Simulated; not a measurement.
Runs of the program on B. It takes space group Pmmn (No. 59, orthorhombic). The conventional cell has a = 1.625 Å, b = 2.866 Å, c = 3.914 Å, α = 90.00°, β = 90.00°, γ = 90.00°. B (site symmetry mm2) has 6 B at 1.62 to 1.86 Å as nearest neighbours. The cell was built by a generator and needn't be a form met in nature.

```csv
task,level,cell,points for each segment of the path,gap on the mesh (eV),pressure (GPa),relaxed volume (Å³/atom),largest force (eV/Å)
relaxation of cell and atoms,HSE03,relaxed,-,none,0.0,13.57,-
single point,HF,as given,-,none,3.3,-,0.67
single point,PBE0,as given,-,none,-1.8,-,0.28
band structure,HSE03,as given,4,none,-1.4,-,0.30
relaxation of cell and atoms,PBEsol0,relaxed,-,none,0.0,8.85,-
single point,PBEsol0,as given,-,none,(c),-,(a)
band structure,HSE06,as given,4,none,-1.6,-,(b)
relaxation of cell and atoms,PBE0,relaxed,-,-,0.0,13.45,-
```

Alike in all rows: potentials or basis built-in PAW; no spin polarisation; k mesh 8 × 5 × 4; cutoff (eV) 420; smearing fermi-dirac 0.05 eV; the mesh is coarse, so values aren't converged.

Fill in the values left out.

(a) 0.25; (b) 0.31; (c) -3.2.

Caveats: all runs use coarse meshes; the PAW data sets come from PBE, with cores solved anew for the run's functional, which leaves a small shift of forces and pressure; the thresholds are loose for stress (some runs); the plane-wave basis is chosen anew once the cell has moved, so the energies of steps on either side of that aren't comparable (some runs); the volume moved by over 15 % (some runs); this functional lacks dispersion, which binds the layers, so the pressure and a relaxed spacing across them are unreliable (some runs); this functional lacks dispersion, which binds the layers, so the pressure and a relaxed spacing across them are unreliable, and here the layers came unbound (some runs).

A gap of «none» marks a metal or a gap under the smearing width.

Timing: 7 of the runs behind this (inputs of 2 atoms) took 10 s to 6.1 min of wall time each (median 44 s), on 2 threads of AMD EPYC 7R13 (Zen 3) or Intel Xeon Platinum 8259CL (Skylake/Cascade Lake), plus one NVIDIA H100 GPU for 6 of the runs. Among them: HF single point, 10 s on one NVIDIA H100 GPU, with 2 threads; PBE0 cell relaxation, 6.1 min on one NVIDIA H100 GPU, with 2 threads. The times give a sense of scale, and aren't a controlled comparison. The hosts were shared with other jobs. The program was a development build.
